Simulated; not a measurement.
Al4As3N, ordered on the wurtzite lattice (Pm) with 8 atoms a cell, relaxed with r2SCAN. N has 4 Al at 1.92–2.14 Å; As has 4 Al at 2.41–2.54 Å; As has 4 Al at 2.38–2.50 Å; As has 4 Al at 2.36–2.42 Å; Al has 1 N at 1.92 Å and 3 As at 2.40–2.42 Å; Al has 4 As at 2.36–2.41 Å; Al has 2 N at 2.14 Å and 2 As at 2.50–2.54 Å; Al has 1 N at 1.95 Å and 3 As at 2.42–2.45 Å.

Space group Pm (No. 6). a = 6.166 Å, b = 3.765 Å, c = 6.577 Å, α = 90.00°, β = 90.34°, γ = 90.00°
```
atom  site  symmetry       x       y       z
   N    1a         m  0.9972  0.0000  0.3372
  As    1b         m  0.0001  0.5000  0.8382
  As    1b         m  0.4955  0.5000  0.1829
  As    1a         m  0.5077  0.0000  0.6462
  Al    1a         m  0.3089  0.0000  0.3314
  Al    1b         m  0.3917  0.5000  0.8341
  Al    1b         m  0.8994  0.5000  0.2118
  Al    1a         m  0.8995  0.0000  0.6183
```

The questions ask for values computed with a plane-wave code on this geometry. Non-magnetic throughout. Whether this structure exists isn't addressed.

Task: What gap does r2SCAN give, and where are the band edges?

Result: With r2SCAN the bands overlap by 0.01 eV (counted from 1, band 31 peaks at B–Γ (0.60 of the way from B) and band 32 bottoms out at Γ–Z (0.10 of the way from Γ)): no gap.

Task: How does the gap change from r2SCAN to PBE (4×8×4)?

Result: With PBE the bands overlap by 0.10 eV (counted from 1, band 31 peaks at B–Γ (0.60 of the way from B) and band 32 bottoms out at Γ–Z (0.10 of the way from Γ)): no gap.

Task: What does PBE+SOC give for the gap (4×8×4 mesh)?

Result: PBE+SOC gives no gap: the lowest nominally empty band dips 0.08 eV below the top of the last filled one (its bottom at Γ–Z (0.10 of the way from Γ), the top at B–Γ (0.60 of the way from B)), so the cell is a metal or semimetal at this level. Spin-orbit coupling itself accounts for +0.016 eV.

Only the levels marked +SOC include spin-orbit coupling.

Where an edge lies off the special points, it is a point of the mesh or the k point where a search put PBE's edge or least direct gap, reused for the other functionals, whose own edges may lie a little apart; PBE's own value is read along its path and can be a few hundredths of an eV high.

Run but not listed, since they were read on a mesh alone, on too coarse a mesh, or into states of the vacuum: HSE06.

Time and hardware: 5 timed runs behind this (inputs of 8 atoms) took 12 to 59 s of wall time each (median 49 s), on 4 threads of Arm Neoverse V2. For example: PBE band structure, 12 s; r2SCAN single point, 17 s; PBE relaxation, 49 s; r2SCAN relaxation, 58 s. Launch command: `dft run input.yaml --threads 4 --pin off --max-ram 6451MiB --backend cpu --events-out ev --progress --plain --runs-dir out`. This isn't a like-for-like benchmark. The hosts were shared, and the program was a development build.
